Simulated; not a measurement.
**Na2In2Sn3: a bulk modulus from differences**

It was reached by relaxing an invented guess, and it needn't be the stable form of this composition.

All numbers below come from DFT PBE, scalar-relativistic, plane waves, PAW. Settings of the last relaxation (7-atom cell): 420 eV, 8×8×4 k points, Gaussian smearing of 0.10 eV, no spin polarisation.

```
CELL_PARAMETERS angstrom
4.54836 0.00000 0.00000
0.00000 4.54836 0.00000
0.00000 0.00000 9.98102
ATOMIC_POSITIONS crystal
Na 0.00000 0.00000 0.50000
Na 0.00000 0.00000 0.00000
In 0.00000 0.50000 0.25381
In 0.50000 0.00000 0.74619
Sn 0.00000 0.50000 0.75906
Sn 0.50000 0.00000 0.24094
Sn 0.50000 0.50000 0.00000
```

The cell was set to several volumes, with shape and atoms relaxed at each where symmetry leaves them free. Pressure is positive in compression, and energies count from the lowest row. No row has a gap on its mesh.

| row | V (Å³/atom) | P (GPa) | ΔE (meV/atom) |
| --- | --- | --- | --- |
| 1 | 25.958 | 3.86 | 37.0 |
| 2 | 26.843 | 2.61 | 19.4 |
| 3 | 27.728 | ? | ? |
| 4 | 28.613 | 0.72 | 1.8 |
| 5 | 29.498 | -0.02 | 0.0 |
| 6 | 30.382 | -0.62 | 1.8 |
| 7 | 31.267 | -1.12 | 6.7 |
| 8 | 32.447 | -1.67 | 17.0 |

Question: Find B = −V·ΔP/ΔV from rows 4 and 6 and from rows 1 and 2, and from the two its slope B′ and its value B0 at zero pressure.

Answer: Rows 4 and 6 give −(28.613 + 30.382)/2 × (-0.62 − (0.72))/(30.382 − 28.613) = 22.3 GPa at a mean pressure of 0.05 GPa. Rows 1 and 2 give −(25.958 + 26.843)/2 × (2.61 − (3.86))/(26.843 − 25.958) = 37.3 GPa at a mean pressure of 3.23 GPa. So B′ = (37.3 − 22.3)/(3.23 − (0.05)) = 4.72 and B0 = 22.3 − 4.72 × (0.05) = 22.1 GPa. A third-order Birch–Murnaghan fit to all the energies gives B0 = 22.0 GPa and B′ = 4.9.

Question: Estimate the pressure and energy of row 3.

Answer: From row 5, V0 = 29.498 × (1 + (-0.02)/22.1) = 29.471 Å³/atom. Murnaghan's form P = (B0/B′)·[(V0/V)^B′ − 1] gives (22.1/4.72) × [(29.471/27.728)^4.72 − 1] = 1.56 GPa; the computed pressure is 1.58 GPa, so the estimate is off by -0.02 GPa. The work of compression from row 4, with the mean of the two pressures, gives ΔE = 1.8 + (1.56 + 0.72)/2 × (28.613 − 27.728)/160.2 × 1000 = 8.1 meV/atom (1 eV/Å³ = 160.2 GPa); the computed value is 8.0 meV/atom.

All volumes keep the k mesh of the relaxed cell. A later test with randomly moved atoms came back to the same energy, though modes that don't fit the test's cell weren't probed.

Wall times with 7 atoms in the input, where recorded: PBE cell relaxation (2 runs), 52 s to 4.5 min each; PBE fixed-volume relaxation (7 runs), 2.8 to 3.5 min each. They ran on one thread of Arm Neoverse V1. Launch command: `dft run input.yaml --threads 1 --pin off --max-ram 2560MiB --backend cpu --events-out ev --progress --plain --runs-dir out`. This isn't a like-for-like benchmark. The hosts were shared, so the times are rough. The program was a development build.
